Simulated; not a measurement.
# GaCl3: the cost of one run

Computed with an electronic-structure code (DFT PBE, scalar-relativistic, plane waves, PAW, unless a step's input says otherwise).

## Step 1: Starting point

Symmetry: Im-3m, No. 229, cubic system. Conventional cell: a = 6.322 Å, b = 6.322 Å, c = 6.322 Å, α = 90.00°, β = 90.00°, γ = 90.00°. Ga (site symmetry m-3m) has 6 Cl at 3.16 Å as nearest neighbours. Around Cl (site symmetry 4/mmm) lie 2 Ga at 3.16 Å and 4 Cl at 3.16 Å.

Structure file:

```cif
data_structure
_symmetry_space_group_name_H-M 'P 1'
_symmetry_Int_Tables_number 1
_cell_length_a 5.4752
_cell_length_b 5.4752
_cell_length_c 5.4752
_cell_angle_alpha 109.471
_cell_angle_beta 109.471
_cell_angle_gamma 109.471
_cell_volume 126.35
loop_
_atom_site_label
_atom_site_type_symbol
_atom_site_fract_x
_atom_site_fract_y
_atom_site_fract_z
_atom_site_occupancy
Ga1 Ga 0.00000 0.00000 0.00000 1
Cl1 Cl 0.00000 0.50000 0.50000 1
Cl2 Cl 0.50000 0.00000 0.50000 1
Cl3 Cl 0.50000 0.50000 0.00000 1
```

Recipe of the guess: random cell by space group and Wyckoff sites (Im-3m, No. 229). Lengths come from tabulated atomic sizes and are only a guess.

## Step 2: Probe: one point on a coarse mesh

Contents of input.yaml:

```yaml
crystal:
  lattice:
    - [-3.16109235, 3.16109235, 3.16109235]
    - [3.16109235, -3.16109235, 3.16109235]
    - [3.16109235, 3.16109235, -3.16109235]
  atoms:
    - { symbol: Ga, position: [0.0, 0.0, 0.0] }
    - { symbol: Cl, position: [0.0, 0.5, 0.5] }
    - { symbol: Cl, position: [0.5, 0.0, 0.5] }
    - { symbol: Cl, position: [0.5, 0.5, 0.0] }
basis:
  ecutwfc: 420
kpoints:
  mp_grid: { grid: [4, 4, 4] }
hamiltonian:
  xc: pbe
scf:
  occupations: { method: gaussian, width: 0.1 }
  lower_state_search: "off"
output:
  forces: true
  stress: true
  eigenvalues: true
```

On the command line:

```
$ dft run input.yaml --threads 1 --pin off --max-ram 2048MiB --backend cpu --events-out ev --progress --plain --runs-dir out
```

Q: Estimate wall time and peak memory on 1 thread of Arm Neoverse V2, shared host.

About 1.3 s, with a peak of 0.34 GiB.
